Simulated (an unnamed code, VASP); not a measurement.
# CoSi2 (CoSi2 strained to the junction's net): VASP beside the unnamed code

Aim: how closely do two programs agree when they are given the same cell, functional and k mesh? The cell is generated by rule, not measured, and may not be a known phase. The structure shown is the end of the unnamed-code relaxation below.

Program: the unnamed code. Level of theory: plane waves, with VASP 6.6.1 beside it; PBE. Results are calculated unless marked as measured.

### Step 1. The structure

Symmetry: R-3m, No. 166, trigonal system. The conventional cell has a = 3.854 Å, b = 3.854 Å, c = 9.177 Å, α = 90.00°, β = 90.00°, γ = 120.00°. Nearest to Si lie 4 Co at 2.32 to 2.34 Å. Nearest to Co lie 8 Si at 2.32 to 2.34 Å. Farther neighbours are not listed.

Coordinates:

```cif
data_structure
_symmetry_space_group_name_H-M 'P 1'
_symmetry_Int_Tables_number 1
_cell_length_a 3.8540
_cell_length_b 3.8540
_cell_length_c 9.1765
_cell_angle_alpha 90.000
_cell_angle_beta 90.000
_cell_angle_gamma 120.000
_cell_volume 118.04
loop_
_atom_site_label
_atom_site_type_symbol
_atom_site_fract_x
_atom_site_fract_y
_atom_site_fract_z
_atom_site_occupancy
Si1 Si 0.00000 0.00000 0.00270 1
Si2 Si 0.33333 0.66667 0.16396 1
Si3 Si 0.66667 0.33333 0.33604 1
Si4 Si 0.00000 0.00000 0.49730 1
Si5 Si 0.33333 0.66667 0.66937 1
Si6 Si 0.66667 0.33333 0.83063 1
Co7 Co 0.66667 0.33333 0.08333 1
Co8 Co 0.33333 0.66667 0.41667 1
Co9 Co 0.00000 0.00000 0.75000 1
```

### Step 2. The unnamed code: relaxation, PBE

The unnamed code runs on its default PAW (the set named soft_2) files.

This run makes the geometry at which the two programs are then compared.

input.yaml

```yaml
crystal:
  lattice:
    - [3.854, 0.0, 0.0]
    - [-1.927, 3.3376619062, 0.0]
    - [0.0, 0.0, 9.1742135305]
  atoms:
    - { symbol: Si, position: [0.0, 0.0, 0.0] }
    - { symbol: Co, position: [0.6666666667, 0.3333333333, 0.0833333333] }
    - { symbol: Si, position: [0.3333333333, 0.6666666667, 0.1666666667] }
    - { symbol: Si, position: [0.6666666667, 0.3333333333, 0.3333333333] }
    - { symbol: Co, position: [0.3333333333, 0.6666666667, 0.4166666667] }
    - { symbol: Si, position: [0.0, 0.0, 0.5] }
    - { symbol: Si, position: [0.3333333333, 0.6666666667, 0.6666666667] }
    - { symbol: Co, position: [0.0, 0.0, 0.75] }
    - { symbol: Si, position: [0.6666666667, 0.3333333333, 0.8333333333] }
kpoints:
  mp_grid: { grid: [12, 12, 3] }
scf:
  occupations: { method: fermi_dirac, width: 0.1 }
  max_iter: 150
hamiltonian:
  xc: pbe
relax:
  f_tol: 0.01
  max_steps: 40
  cell: { fix: [a, b, angles] }
```

The run is started by

```bash
> dft run input.yaml --threads 8 --pin off --max-ram 24576MiB --backend cpu --events-out ev --progress --plain --runs-dir out
```

Numbers of over 12 decimals in the logs are rounded to 6 here.

Log:

```text
Engine: dft, aarch64-unknown-linux-gnu
Pseudopotentials: kind: paw
Pseudopotential: Si, paw, valence charge 4, recommended cutoff 420 eV (normal), Si.paw
Pseudopotential: Co, paw, valence charge 17, recommended cutoff 420 eV (normal), Co.paw
Functional definition: PBE
  parameter kappa = 0.804
  parameter beta = 0.066725
  exchange = pbe_x(kappa = kappa, mu = beta*pi^2/3)
  correlation = pbe_c(beta = beta)
Crystal: 9 atoms, lattice volume = 118.011 Å³
Basis set: ecut = 420 eV, 2287 PW (Γ), exchange–correlation on 54×54×128 points (8 copies of the dense FFT grid, shifted against one another)
Bands: 47, of which v1, the nominal top of the filled ones, is band 38 counted from 1 (37 counted from 0)
Symmetry: 36 space group operations
Space group: R-3m (ITA 166), of the structure as read, at distance tolerance 4.9e-5 Å
k-points: 50 of 432
Non-local potential: Si, projectors of the file, l = 0: 2, l = 1: 2, l = 2: 2
Non-local potential: Co, projectors of the file, l = 0: 3, l = 1: 2, l = 2: 3, l = 3: 1
PAW form: soft (Blöchl's): semilocal exchange-correlation on the pseudo side does not see the compensation charge
PAW one-centre angular grid: Si, 110 points (default); XC on 64 Gauss nodes
PAW one-centre angular grid: Co, 590 points (default); XC on 64 Gauss nodes
Initial density: superposition of atomic densities (neutral atoms: chi_scale 0, normalization atom), corrected by the library's trained network
Initial wavefunctions: pseudopotential atomic-orbital guess
Functional: x = pbe(κ = 0.804, μ = 0.219515), c = pbe(β = 0.066725)
SCF iter   1: F=—  HF=-19197.512792 eV  |F-HF|=—  |Δ(HF+E_count)|=         —  Δρ=4.11e-3  dr2=2.13e-2  ethr=1.77e-3  ⟨swp⟩=7.3  Hψ=9869  notcnv=0  defer=7
preconditioner: auto → Kerker (q_TF=auto, 2.530 Å⁻¹)  [metal: Δε(μ)=0.016 eV  Ē_g=7.019 eV  σ=0.100 eV  W_gap=0.04  n_scr=36 (ndim 8)  ℏωp=24.4 eV  f_vac=0.003  D(μ)=2.95/eV (n_scr^D=24)]
SCF iter   2: F=—  HF=-19197.513195 eV  |F-HF|=—  |Δ(HF+E_count)|=   4.03e-4  Δρ=3.35e-3  dr2=1.51e-2  ethr=2.84e-5  ⟨swp⟩=2.0  Hψ=3559  notcnv=0  defer=9
SCF iter   3: F=—  HF=-19197.514737 eV  |F-HF|=—  |Δ(HF+E_count)|=   1.54e-3  Δρ=5.13e-3  dr2=2.00e-2  ethr=2.02e-5  ⟨swp⟩=2.0  Hψ=3287  notcnv=0  defer=11
SCF iter   4: F=—  HF=-19197.513272 eV  |F-HF|=—  |Δ(HF+E_count)|=   1.47e-3  Δρ=2.53e-3  dr2=4.93e-3  ethr=2.02e-5  ⟨swp⟩=1.0  Hψ=2298  notcnv=0  defer=11
SCF iter   5: F=—  HF=-19197.512947 eV  |F-HF|=—  |Δ(HF+E_count)|=   3.24e-4  Δρ=6.70e-4  dr2=3.84e-4  ethr=6.58e-6  ⟨swp⟩=1.0  Hψ=2300  notcnv=0  defer=10
SCF iter   6: F=—  HF=-19197.512943 eV  |F-HF|=—  |Δ(HF+E_count)|=   4.57e-6  Δρ=5.74e-5  dr2=4.42e-6  ethr=5.13e-7  ⟨swp⟩=2.0  Hψ=2891  notcnv=0  defer=10
SCF iter   7: F=—  HF=-19197.512911 eV  |F-HF|=—  |Δ(HF+E_count)|=   3.14e-5  Δρ=3.18e-5  dr2=9.90e-7  ethr=5.90e-9  ⟨swp⟩=2.0  Hψ=3574  notcnv=0  defer=10
SCF iter   8: F=-19197.512911 eV  HF=-19197.512911 eV  |F-HF|=2.97e-8  |Δ(HF+E_count)|=   6.76e-8  Δρ=6.79e-6  dr2=3.56e-8  ethr=1.33e-10  ⟨swp⟩=3.2  Hψ=9450  notcnv=0
SCF 1 converged in 8 iterations: F = -19197.512911 eV  dr2 = 3.56e-8
  greatest PAW one-centre occupation: 1.000 electrons in one spin orbital (limit 2), on the Co atom at site 7 (counted from 0), in its partial waves of l = 0
relax step   1: F+E_penalty+E_count = -19197.51291124 eV  Δ(F+E_penalty+E_count) = +0.000e0 eV  max|allowed force component| = 2.863e-1 eV/Å  Δτ_max = 0.0000 Å  P = -3.473 GPa  Ω = 118.011 Å³  fix = [a, b, alpha, beta, gamma]  reactions: a -6.299, b -6.299 GPa  (8 SCF iters, dr2 threshold 1.00e-7 eV, accepted)
[...]
relax step   4: F+E_penalty+E_count = -19197.53422469 eV  Δ(F+E_penalty+E_count) = +7.405e-6 eV  max|allowed force component| = 2.703e-5 eV/Å  Δτ_max = 0.0004 Å  P = -3.682 GPa  Ω = 118.069 Å³  energy of the carried Pulay correction = -2.465e-5 eV  fix = [a, b, alpha, beta, gamma]  reactions: a -5.488, b -5.488 GPa  (6 SCF iters, dr2 threshold 9.32e-8 eV, accepted)
[...]
relax step   5: F+E_penalty+E_count = -19197.53424245 eV  Δ(F+E_penalty+E_count) = -1.776e-5 eV  max|allowed force component| = 2.289e-4 eV/Å  Δτ_max = 0.0002 Å  P = -3.643 GPa  Ω = 118.041 Å³  energy of the carried Pulay correction = -1.262e-5 eV  fix = [a, b, alpha, beta, gamma]  reactions: a -5.466, b -5.466 GPa  (6 SCF iters, dr2 threshold 1.25e-8 eV, accepted)
[...]
relax step   6: F+E_penalty+E_count = -19197.53425093 eV  Δ(F+E_penalty+E_count) = -8.481e-6 eV  max|allowed force component| = 2.288e-4 eV/Å  Δτ_max = 0.0000 Å  P = -3.643 GPa  Ω = 118.041 Å³  fix = [a, b, alpha, beta, gamma]  reactions: a -5.466, b -5.466 GPa  stress off target by 4.34e-3 GPa on what of the cell is left free  SCF on the basis re-selected at this cell (its energy is not comparable with the rows above)  (8 SCF iters)
basis re-selected at this cell: Δ(F+E_penalty+E_count) = -8.481e-6 eV, ΔP = -0.000 GPa vs the last step (what re-selecting the basis moved, of the pressure what is left beyond the Pulay correction that the steps carried, after the strain that the cell walked since its last selection, with what the two solves' SCF thresholds leave and, on support functions, any second-order correction that the steps lacked; it is no m [...]
SCF converged after 8 iterations
Free energy (F): -19197.534251 eV
Harris-Foulkes:  -19197.534251 eV  (|F-HF|=0.00e0)
Internal energy: -19197.433557 eV  (E = F + TS)
E sigma→0 (E₀):  -19197.483904 eV
Entropy (-TS):   -0.100694 eV (-11.188 meV/atom)
Fermi energy:    12.491205 eV
--- Per-component energies (eV) ---
  E_band       = -876.407590
  E_kinetic    = 1636.577476
  E_local      = -12370.136544  (includes V_loc(G=0)·N_el)
  E_nonlocal   = 1503.092881
  E_hartree    = 5376.703141
  E_xc         = -820.050378
  E_vxc        = -912.761910  (∫ρ·V_xc dr)
  E_paw        = -7623.514589  (= ΣΔE_a)
  E_vpaw       = -1486.586127  (= ΣTr[D̂ρ^β])
  E_aug_tail   = 0.000312  (compensation charges beyond the density's cutoff)
  E_ewald      = -6900.105856
  E_smearing   = -0.100694  (= −TS)
  E_closure    = 0.000000  (closes the sum)
  Σ components = -19197.534251   (vs F -19197.534251, Δ=0.00e0)
--- Forces (eV/Å), atoms counted from 1 ---
  atom   1  Si     0.00000000     0.00000000    -0.00022881
  atom   2  Co     0.00000000     0.00000000    -0.00000000
  atom   3  Si    -0.00000000    -0.00000000     0.00022881
  atom   4  Si    -0.00000000     0.00000000    -0.00022881
  atom   5  Co     0.00000000     0.00000000     0.00000000
  atom   6  Si    -0.00000000    -0.00000000     0.00022881
  atom   7  Si     0.00000000     0.00000000    -0.00022881
  atom   8  Co    -0.00000000     0.00000000     0.00000000
  atom   9  Si    -0.00000000    -0.00000000     0.00022881
  max |Σ_I F_I| component: 8.64e-17 eV/Å
--- Stress (GPa, compression-positive) ---
       -5.466335       0.000000      -0.000000
        0.000000      -5.466335      -0.000000
       -0.000000      -0.000000       0.004343
  P = ⅓ Tr σ = -3.6428 GPa (-36.428 kbar)
--- Relaxed structure (5 steps of the walk, 5 accepted, 1 SCFs on fresh bases) ---
  F+E_penalty+E_count = -19197.53425093 eV   max|allowed force component| = 2.288e-4 eV/Å   (the final SCF, on the basis selected at the relaxed cell)
  cell:  # Å, volume = 118.0406 Å³
    - [3.854000, 0, 0]
    - [-1.927000, 3.337662, 0]
    - [0, 0, 9.176507]
  atoms:
    - { symbol: Si, position: [8.251403518377181e-19, 0, 0.0027039] }
    - { symbol: Co, position: [0.666667, 0.333333, 0.083333] }
    - { symbol: Si, position: [0.333333, 0.666667, 0.163963] }
    - { symbol: Si, position: [0.666667, 0.333333, 0.336037] }
    - { symbol: Co, position: [0.333333, 0.666667, 0.416667] }
    - { symbol: Si, position: [-8.251403518377182e-19, 0, 0.497296] }
    - { symbol: Si, position: [0.333333, 0.666667, 0.669371] }
    - { symbol: Co, position: [0, 0, 0.75] }
    - { symbol: Si, position: [0.666667, 0.333333, 0.830629] }
```

Run time: 12 s. Hardware: 8 threads of Arm Neoverse V2, shared host; peak memory 0.73 GiB.

The column dr2 measures how far the density is from self-consistency, as an energy; F and HF (Harris–Foulkes) agree once it is small.

### Step 3. VASP: single point, PBE

The same cell, functional, mesh and smearing now go to VASP, with its own data sets.

Lines of VASP's logs that name or quote its potential files are left out.

INCAR

```
SYSTEM = CoSi2
PREC = Accurate
ENCUT = 600
EDIFF = 1E-06
NELM = 120
ISMEAR = -1
SIGMA = 0.1
LREAL = .FALSE.
ALGO = Normal
GGA = PE
NBANDS = 34
LASPH = .TRUE.
LORBIT = 11
LWAVE = .FALSE.
LCHARG = .FALSE.
ISIF = 2
GGA_COMPAT = .FALSE.
KPAR = 2
```

POSCAR

```
CoSi2
1.0
    3.8540000000      0.0000000000      0.0000000000
   -1.9270000000      3.3376619062      0.0000000000
    0.0000000000      0.0000000000      9.1765069148
Si Co
6 3
Direct
    0.0000000000      0.0000000000      0.0027039029
    0.3333333333      0.6666666667      0.1639627638
    0.6666666667      0.3333333333      0.3360372362
    0.0000000000      0.0000000000      0.4972960971
    0.3333333333      0.6666666667      0.6693705696
    0.6666666667      0.3333333333      0.8306294304
    0.6666666667      0.3333333333      0.0833333333
    0.3333333333      0.6666666667      0.4166666667
    0.0000000000      0.0000000000      0.7500000000
```

KPOINTS

```
Automatic mesh
0
Gamma
12 12 3
0 0 0
```

PAW data sets: Si and Co (PBE family, release 64).

The run is started by

```bash
> mpirun -np 2 vasp_std
```

Log:

```text
[banner, memory and clock lines left out]
running    2 mpi-ranks, on    1 nodes
 distrk:  each k-point on    1 cores,    2 groups
 distr:  one band on    1 cores,    1 groups

 POSCAR found type information on POSCAR SiCo
 POSCAR found :  2 types and       9 ions
 LDA part: xc-table for (Slater+PW92), standard interpolation
 POSCAR, INCAR and KPOINTS ok, starting setup
 FFT: planning ... GRIDC
 FFT: planning ... GRID_SOFT
 FFT: planning ... GRID
 WAVECAR not read
 entering main loop
       N       E                     dE             d eps       ncg     rms          rms(c)
DAV:   1     0.344448404996E+03    0.34445E+03   -0.22931E+04  3400   0.168E+03
DAV:   2    -0.311024300907E+02   -0.37555E+03   -0.36026E+03  3402   0.364E+02
DAV:   3    -0.608435491615E+02   -0.29741E+02   -0.28264E+02  4078   0.115E+02
DAV:   4    -0.621279374376E+02   -0.12844E+01   -0.12723E+01  4302   0.226E+01
DAV:   5    -0.621802935160E+02   -0.52356E-01   -0.52290E-01  4734   0.434E+00    0.245E+01
DAV:   6    -0.740368368157E+02   -0.11857E+02   -0.13222E+02  4788   0.149E+02    0.327E+01
DAV:   7    -0.576014742827E+02    0.16435E+02   -0.60559E+01  4504   0.123E+02    0.736E+00
DAV:   8    -0.582110077905E+02   -0.60953E+00   -0.76773E+00  4336   0.144E+01    0.552E+00
DAV:   9    -0.578931182102E+02    0.31789E+00   -0.10183E+00  4744   0.133E+01    0.151E+00
DAV:  10    -0.578946652928E+02   -0.15471E-02   -0.54837E-02  3918   0.152E+00    0.106E+00
DAV:  11    -0.578908539238E+02    0.38114E-02   -0.23263E-02  4654   0.190E+00    0.423E-01
DAV:  12    -0.578903232705E+02    0.53065E-03   -0.11831E-03  5220   0.414E-01    0.214E-01
DAV:  13    -0.578902642229E+02    0.59048E-04   -0.85261E-04  5248   0.291E-01    0.550E-02
DAV:  14    -0.578902414054E+02    0.22818E-04   -0.14294E-04  5142   0.145E-01    0.185E-02
DAV:  15    -0.578902428259E+02   -0.14206E-05   -0.67993E-06  3874   0.145E-02    0.546E-03
DAV:  16    -0.578902437326E+02   -0.90673E-06   -0.31313E-07  2130   0.568E-03
   1 F= -.57890244E+02 E0= -.57839990E+02  d E =-.100507E+00
```

OUTCAR, selected parts (step 3):

```text
ion  position               nearest neighbor table
   1  0.000  0.000  0.003-   9 2.32   7 2.34   7 2.34   7 2.34   2 2.67   2 2.67   2 2.67   6 2.73
                             6 2.73   6 2.73
   2  0.333  0.667  0.164-   8 2.32   7 2.34   7 2.34   7 2.34   1 2.67   1 2.67   1 2.67   3 2.73
                             3 2.73   3 2.73
   3  0.667  0.333  0.336-   7 2.32   8 2.34   8 2.34   8 2.34   4 2.67   4 2.67   4 2.67   2 2.73
                             2 2.73   2 2.73
   4  0.000  0.000  0.497-   9 2.32   8 2.34   8 2.34   8 2.34   3 2.67   3 2.67   3 2.67   5 2.73
                             5 2.73   5 2.73
   5  0.333  0.667  0.669-   8 2.32   9 2.34   9 2.34   9 2.34   6 2.67   6 2.67   6 2.67   4 2.73
                             4 2.73   4 2.73
   6  0.667  0.333  0.831-   7 2.32   9 2.34   9 2.34   9 2.34   5 2.67   5 2.67   5 2.67   1 2.73
                             1 2.73   1 2.73
   7  0.667  0.333  0.083-   6 2.32   3 2.32   1 2.34   2 2.34   2 2.34   1 2.34   1 2.34   2 2.34

  LATTYP: Found a hexagonal cell.
 ALAT       =     3.8540000000
 C/A-ratio  =     2.3810344875

 Subroutine GETGRP returns: Found 12 space group operations
 (whereof  6 operations were pure point group operations)

The static configuration has the point symmetry C_3v.
 The point group associated with its full space group is D_3d.

 Found     50 irreducible k-points:

   k-points           NKPTS =     50   k-points in BZ     NKDIM =     50   number of bands    NBANDS=     34

   dimension x,y,z NGX =    32 NGY =   32 NGZ =   80
   dimension x,y,z NGXF=    64 NGYF=   64 NGZF=  160

   ENCUT  =  600.0 eV  44.10 Ry    6.64 a.u.   7.70  7.70 18.33*2*pi/ulx,y,z

   NELECT =      51.0000    total number of electrons

 k-points in reciprocal lattice and weights: Automatic mesh
   0.00000000  0.00000000  0.00000000       0.002
   0.08333333  0.00000000  0.00000000       0.014
   0.16666667  0.00000000  0.00000000       0.014
   0.25000000  0.00000000  0.00000000       0.014
   0.33333333  0.00000000  0.00000000       0.014
   0.41666667  0.00000000  0.00000000       0.014
   0.50000000  0.00000000  0.00000000       0.007
   0.08333333  0.08333333  0.00000000       0.014
   0.16666667  0.08333333  0.00000000       0.028
[...]
-0.25000000 -0.41666667  0.33333333       0.028
   0.33333333  0.33333333  0.33333333       0.009

 average (electrostatic) potential at core
       1 -79.8041       2 -79.8041       3 -79.8041       4 -79.8041       5 -79.8041
       6 -79.8041       7 -78.5442       8 -78.5442       9 -78.5442

 E-fermi :   9.7623

 k-point     1 :       0.0000    0.0000    0.0000
  band No.  band energies     occupation
    ...
     16       7.8617      2.00000
     17       7.9454      2.00000
     18       7.9454      2.00000
     19       8.2567      2.00000
     20       8.2567      2.00000
     21      10.1631      0.03569
     22      10.1631      0.03569
     23      10.1631      0.03569
     24      10.1631      0.03569
     25      10.2552      0.01436
    ...

 k-point     2 :       0.0833    0.0000    0.0000
  band No.  band energies     occupation
    ...
     18       8.0892      2.00000
     19       8.1818      2.00000
     20       8.2031      2.00000
     21       9.5132      1.84692
     22       9.6622      1.46230
     23      10.1472      0.04170
     24      10.3460      0.00581
     25      10.4226      0.00271
     26      11.7739      0.00000
     27      11.8148      0.00000
    ...

 k-point     3 :       0.1667    0.0000    0.0000
  band No.  band energies     occupation
    ...
     19       8.2226      2.00000
     20       8.2506      2.00000
     21       8.9882      1.99913
     22       9.1240      1.99662
     23       9.6732      1.41802
     24      10.0478      0.10881
     25      10.3119      0.00817
     26      11.1060      0.00000
     27      11.1691      0.00000
     28      11.5508      0.00000
    ...

  Total       -4.1248805     -4.1248805     -0.1020007      0.0000000      0.0000000      0.0000000
  in kB      -55.9874261    -55.9874261     -1.3844662      0.0000000      0.0000000      0.0000000
  external PRESSURE =     -37.7864395 kB  Pullay stress =       0.0000000 kB

  energy-cutoff  :      600.00
  volume of cell :      118.04
      direct lattice vectors                 reciprocal lattice vectors
     3.854000000  0.000000000  0.000000000     0.259470680  0.149805467  0.000000000
    -1.927000000  3.337661906  0.000000000     0.000000000  0.299610934  0.000000000
     0.000000000  0.000000000  9.176506915     0.000000000  0.000000000  0.108973928

 POSITION                                       TOTAL-FORCE (eV/Angst)
 -----------------------------------------------------------------------------------
      0.00000      0.00000      0.02481        -0.000000     -0.000000      0.000521
     -0.00000      2.22511      1.50461        -0.000000      0.000000     -0.000521
      1.92700      1.11255      3.08365         0.000000     -0.000000      0.000521
      0.00000      0.00000      4.56344        -0.000000      0.000000     -0.000521
     -0.00000      2.22511      6.14248         0.000000     -0.000000      0.000521
      1.92700      1.11255      7.62228        -0.000000      0.000000     -0.000521
      1.92700      1.11255      0.76471        -0.000000     -0.000000     -0.000000
     -0.00000      2.22511      3.82354         0.000000     -0.000000     -0.000000
      0.00000      0.00000      6.88238         0.000000     -0.000000     -0.000000
 -----------------------------------------------------------------------------------
    total drift:                                0.000000      0.000000      0.000000

  FREE ENERGIE OF THE ION-ELECTRON SYSTEM (eV)
  ---------------------------------------------------
  free  energy   TOTEN  =       -57.8902437326 eV

  energy  without entropy=      -57.7897368173  energy(sigma->0) =      -57.83999027

 total charge
# of ion       s       p       d       tot
------------------------------------------
    1        0.718   0.857   0.000   1.575
    2        0.718   0.857   0.000   1.575
    3        0.718   0.857   0.000   1.575
    4        0.718   0.857   0.000   1.575
    5        0.718   0.857   0.000   1.575
    6        0.718   0.857   0.000   1.575
    7        0.528   0.690   7.570   8.789
    8        0.528   0.690   7.570   8.789
    9        0.528   0.690   7.570   8.789
--------------------------------------------------
tot          5.895   7.212  22.711  35.819

[... 3 further parts left out ...]
```

This run has no spin polarisation, so a moment on Co, if there is one, isn't seen. Its electron count is odd, so without a moment it is a metal by construction.

### Step 4. Differences

Known differences besides the potentials themselves: the data sets hold 75 valence electrons in the unnamed code (on its default PAW (the set named soft_2) files) and 51 in VASP; the cutoff is 420 eV in the unnamed code and 600 eV in VASP; the unnamed code's pressure holds a Pulay correction, VASP's none. Total energies have different zeros and are not compared.

The two programs side by side:

| quantity | unnamed code | VASP | difference |
| --- | --- | --- | --- |
| pressure (GPa) | -3.64 | -3.78 | +0.14 |

### Step 5. Summary of results

- difference in pressure (single point, PBE): 0.14 GPa

What this shows: The difference in pressure is 0.14 GPa (single point, PBE), within the 1 GPa picked in this series as the mark of a large difference. The data sets hold unlike numbers of valence electrons (75 in the unnamed code and 51 in VASP), so part of the differences may come from the potentials. Such differences can come from data sets, numerical settings and the points named under the comparisons, not from the functional's error against experiment.

[Lines on the potential files, build, host, timing and source positions are cut from VASP's logs without a mark.]

[Logs are printed without paths, hosts, clocks, repeated set-up lines and the standing remarks that a program may print on its own settings, such as how far it seeks lower states.]

[Hosts, paths, dates, database ids (printed as entryN), source tags and the programs' standing remarks are cut or masked in the printed files.]

[VASP runs that did not converge can be left out without a line of their own.]
